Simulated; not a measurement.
# Calculated coordination and ¹⁸¹Ta quadrupole coupling for Ta5Si3

Cell: a COD entry, ions relaxed with PBE at fixed cell.

Space group I4/mcm (No. 140); a = 6.5170, c = 11.8730 Å.

| site | Wyckoff | site symmetry | x | y | z |
| --- | --- | --- | --- | --- | --- |
| Ta1 | 16l | ..m | 0.1646 | 0.6646 | 0.1503 |
| Ta9 | 4c | 4/m.. | 0.0000 | 0.0000 | 0.0000 |
| Si11 | 4a | 422 | 0.0000 | 0.0000 | 0.2500 |
| Si13 | 8h | m.2m | 0.8699 | 0.3699 | 0.5000 |

One atom of each set is listed; the run and its k-mesh use a cell of 16 atoms with edges of 7.52, 7.52, 7.52 Å.

The numbers come from a DFT calculation (PBEsol, plane waves and PAW, scalar-relativistic, 420 eV cutoff, Γ-centred 8×8×8 k-points, Fermi–Dirac smearing 0.05 eV).

Q(¹⁸¹Ta) = 3170 mb.

Task: Rank these Ta sites by |C_Q|, smallest first.
A. Ta9: 6 Si at 2.56–2.97 Å, 8 Ta at 3.02 Å
B. Ta1: 5 Si at 2.60–2.71 Å, 6 Ta at 2.84–3.19 Å; also 5 Ta at 3.44–3.57 Å

Result: B (709 MHz, η = 0.76), A (952 MHz, η = 0.00).

An axis of threefold or higher order runs through Ta9, so V_zz lies along it and η is zero.

With no gap above 0.1 eV, as in a metal, the gradients converge slowly in k; expect changes of a tenth or more on a denser mesh. Without spin–orbit coupling the gradients at and beside Ta can be off by some per cent, at some sites by more.

Time and hardware: the run behind this (16 atoms in its input) took 29 s (wall time) on 4 threads of Intel Xeon Platinum 8488C (Sapphire Rapids), with a peak memory of 1.5 GiB. The command was `dft run input.yaml --threads 4 --pin off --max-ram 8192MiB --backend cpu --events-out ev --progress --plain --runs-dir out`. The host was shared, and the program was a development build.
